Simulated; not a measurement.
## Structure optimisation: mercury, simple cubic

Method: DFT, LDA (PW92), plane waves (420 eV) with PAW, scalar-relativistic. (PAW data from PBE, frozen cores regenerated.)

k-point mesh 11×11×11, Fermi-Dirac smearing 0.1 eV, no spin polarisation. Cell and atoms relax.

Starting structure:

```xyz
1
Lattice="2.9208 0.0000 0.0000 0.0000 2.9208 0.0000 0.0000 0.0000 2.9208" Properties=species:S:1:pos:R:3 pbc="T T T"
Hg    0.0000    0.0000    0.0000
```

**Question.** The pressure at the start is -1.4 GPa. By how much does the volume change?

**Answer.** From 24.92 to 24.25 Å³ per atom, -2.7 %. The final cell has a = 2.894 Å.

**Question.** How much energy does the relaxation gain?

**Answer.** 3.1 meV per atom.

The run behind this took 2 s on 2 threads (processor not recorded). The program was a development build.
